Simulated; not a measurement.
All numbers below come from an electronic-structure code, DFT PBE, scalar-relativistic, plane waves, PAW. Settings: cutoff 420 eV, Γ-centred meshes spaced at most about 0.3 Å⁻¹, and about 0.25 Å⁻¹ or finer for metals (2π included), Gaussian smearing. No spin polarisation in the final relaxations.

The zero of energy is the elements' standard structures at the same level (N₂ as a molecule); no fitted shifts are applied.

A relaxed structure of Sc5AlN6 has 11.07 Å³/atom, −1.720 eV/atom against the elements, a gap of 0.06 eV on its mesh:

```
Sc Al N
1.0
     3.16046    0.00000    0.00000
     0.00000    3.16046    0.00000
     0.00000    0.00000   13.29432
Sc Al N
5 1 6
Cartesian
  0.0000 0.0000 8.7579
  0.0000 0.0000 4.5364
  1.5802 1.5802 2.2680
  0.0000 0.0000 0.0000
  1.5802 1.5802 11.0263
  1.5802 1.5802 6.6472
  0.0000 0.0000 6.6472
  1.5802 1.5802 4.5745
  0.0000 0.0000 2.2592
  1.5802 1.5802 0.0000
  0.0000 0.0000 11.0351
  1.5802 1.5802 8.7198
```

Q: Ti takes the place of Sc on the same sites, and the cell is relaxed. What changes?

A: Ti5AlN6 has a = 2.981 Å, c = 12.734 Å: 9.43 Å³/atom, −1.59 eV/atom against the elements, no gap on its mesh. The volume per atom changes by -14.8 % and the formation energy by +0.13 eV/atom (from unrounded values). The gap closes. Covalent radii: Sc 1.70 Å, Ti 1.60 Å; electronegativities 1.36 and 1.54. The cell follows the size of the atom. Around Ti on a site of symmetry 4mm lie 6 N at 2.09–2.17 Å, 8 Ti at 2.94–2.98 Å and 4 Al at 3.02 Å; Ti on a second site of symmetry 4mm is surrounded by 6 N at 2.11–2.19 Å; around Al lie 6 N at 2.04–2.11 Å, 4 Al at 2.98 Å and 8 Ti at 3.02 Å; around N on a site of symmetry 4mm lie 6 Ti at 2.09–2.11 Å; 4 more sites not described.

```cif
data_structure
_symmetry_space_group_name_H-M 'P 1'
_symmetry_Int_Tables_number 1
_cell_length_a 2.9805
_cell_length_b 2.9805
_cell_length_c 12.7342
_cell_angle_alpha 90.000
_cell_angle_beta 90.000
_cell_angle_gamma 90.000
_cell_volume 113.12
loop_
_atom_site_label
_atom_site_type_symbol
_atom_site_fract_x
_atom_site_fract_y
_atom_site_fract_z
_atom_site_occupancy
Ti1 Ti 0.00000 0.00000 0.67020 1
Ti2 Ti 0.50000 0.50000 0.83169 1
Ti3 Ti 0.00000 0.00000 0.00000 1
Ti4 Ti 0.50000 0.50000 0.16831 1
Ti5 Ti 0.00000 0.00000 0.32980 1
Al1 Al 0.50000 0.50000 0.50000 1
N1 N 0.00000 0.00000 0.83418 1
N2 N 0.50000 0.50000 0.00000 1
N3 N 0.00000 0.00000 0.16582 1
N4 N 0.50000 0.50000 0.34014 1
N5 N 0.00000 0.00000 0.50000 1
N6 N 0.50000 0.50000 0.65986 1
```

The two cells were relaxed from separate starts that ended on the same group and sites; neither need be the stable form of its compound. Cells relaxed within their symmetry can be saddle points.

Run times: of two of the runs behind this (PBE cell relaxation; inputs of 12 atoms), the shorter needed 6.3 min of wall time and the longer 6.5 min, on one thread of Intel Xeon at 2.5 GHz (Skylake/Cascade Lake). Launch command: `dft run input.yaml --threads 1 --pin off --max-ram 2560MiB --backend cpu --events-out ev --progress --plain --runs-dir out`. The hosts were shared with other jobs. The program was a development build.
